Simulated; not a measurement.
# Calculated gradients around a point defect for Si3N4 with Zr replacing Si

Defect: Zr replacing Si, neutral cell, 42 atoms; a supercell of Si3N4 (space group P6_3/m) built from an entry of the Crystallography Open Database (COD; perhaps a calculated or model structure), with the ions relaxed around the defect (PBE).

Space group Pm (No. 6); a = 7.6044, b = 8.7189, c = 7.6044 Å, β = 120.00°.

```csv
site,Wyckoff,site symmetry,x,y,z
Zr,1b,m,0.4170,0.5000,0.2615
Si2,2c,1,0.4015,0.1584,0.2299
Si4,2c,1,0.1698,0.3252,0.4129
Si5,1a,m,0.1665,0.0000,0.4040
Si7,1b,m,0.7865,0.5000,0.1695
Si8,2c,1,0.7610,0.1669,0.1694
Si10,2c,1,0.5915,0.3320,0.7614
Si11,1a,m,0.5914,0.0000,0.7642
Si13,1b,m,0.8414,0.5000,0.6000
Si14,2c,1,0.8244,0.1657,0.5911
Si16,2c,1,0.2336,0.3315,0.8278
Si17,1a,m,0.2312,0.0000,0.8229
N19,1b,m,0.2932,0.5000,0.9578
N20,2c,1,0.3033,0.1648,0.9698
N22,2c,1,0.3247,0.3034,0.3166
N23,1a,m,0.3154,0.0000,0.2910
N25,1b,m,0.0490,0.5000,0.3202
N26,2c,1,0.0186,0.1642,0.3370
N28,2c,1,0.7070,0.3341,0.0245
N29,1a,m,0.6962,0.0000,0.0261
N31,1b,m,0.6562,0.5000,0.6762
N32,2c,1,0.6692,0.1653,0.6973
N34,2c,1,0.9728,0.3297,0.6775
N35,1a,m,0.9689,0.0000,0.6696
N37,1b,m,0.7118,0.5000,0.3439
N38,2c,1,0.6609,0.1672,0.3299
N40,2c,1,0.3338,0.3314,0.6700
N41,1a,m,0.3311,0.0000,0.6630
```

One atom of each set is listed; the run and its k-mesh use a cell of 42 atoms with edges of 7.60, 7.60, 8.72 Å.

The numbers come from a DFT calculation (r2SCAN, plane waves and PAW, scalar-relativistic, 500 eV cutoff, Γ-centred 3×3×2 k-points, Fermi–Dirac smearing 0.01 eV).

V_zz is the principal component of the electric field gradient with the largest magnitude, η = (V_xx − V_yy)/V_zz and C_Q = eQV_zz/h.

Moments used: Q(91Zr) = -176.0 mb; Q(14N) = 20.44 mb. A dash for C_Q marks nuclei without such a moment.

The last gradient column comes from a run on the pure host: its own cell of 14 atoms at the same lattice, r2SCAN, 4×4×10 k-points, ions relaxed with PBE. Small differences can come from the two k-meshes.

Question: List the sites by distance from the defect with their parameters.

Answer: The run is not spin-polarised.

```csv
site,atoms alike,distance (Å),to the next image (Å),V_zz (10²¹ V/m²),η,C_Q (MHz),V_zz (η) in the pure host
Zr,1,0.00,7.60,-6.91,0.89,29.4,Si 0.97 (0.40)
N22,2,1.97,6.92,2.88,0.31,1.42,-4.92 (0.08)
N37,1,2.00,5.70,3.55,0.24,1.75,-4.96 (0.00)
N19,1,2.01,5.82,3.32,0.28,1.64,-4.92 (0.08)
N31,1,2.74,5.25,-3.89,0.02,-1.92,-4.92 (0.08)
Si13,1,2.96,4.74,2.53,0.16,–,0.97 (0.40)
Si11,1,5.51,5.51,0.97,0.35,–,0.97 (0.40)
N35,1,5.76,5.76,-5.05,0.00,-2.49,-4.92 (0.08)
```

The nearest sites are listed, then the nearest (where missing) and the farthest of each element: 8 of 28 sites, with |V_zz| up to 5.15 on the others.

Against the pure host, among the host's own atoms, the gradient tensor moves most on N22 at 1.97 Å, by 4.39 along its most changed direction (V_zz from -4.92 to 2.88, now along another axis); on N35, the farthest listed (5.76 Å), it moves by 0.36. On N22, N37 and N19 the largest value lies along another axis than in the host, so the two V_zz can't be compared directly.

The impurity has 4 N at 1.97–2.01 Å; also 2 N at 2.74–3.05 Å.

The defect repeats with the cell of 42 atoms, so it feels its images. Si11 and N35 lie about as near to a second image as to the first, so V_zz and η there (zeros too) aren't those beside a lone defect. The relaxation keeps the site symmetry m of the start, so the impurity can move only within its mirror plane; a start off the site could end lower. Without spin–orbit coupling (the program notes it for Zr) the gradients can shift by some per cent, and by up to a factor of two, as the program warns. The cell keeps the host's lattice, and with the defect in it the r2SCAN pressure is 7 GPa. Where η is near 1 the sign of V_zz means little. At these positions the forces reach 0.2 eV/Å with r2SCAN.

Time and hardware: of two timed runs behind this (inputs of 14 to 42 atoms), the shorter took 18 s of wall time and the longer 97 s, on 1 to 4 threads of Arm Neoverse N1 or Intel Xeon 6975P-C (Granite Rapids). Launch command of the longer: `dft run input.yaml --threads 1 --pin off --max-ram 3072MiB --backend cpu --events-out ev --progress --plain --runs-dir out`. The machines were shared, and the program was a development build.
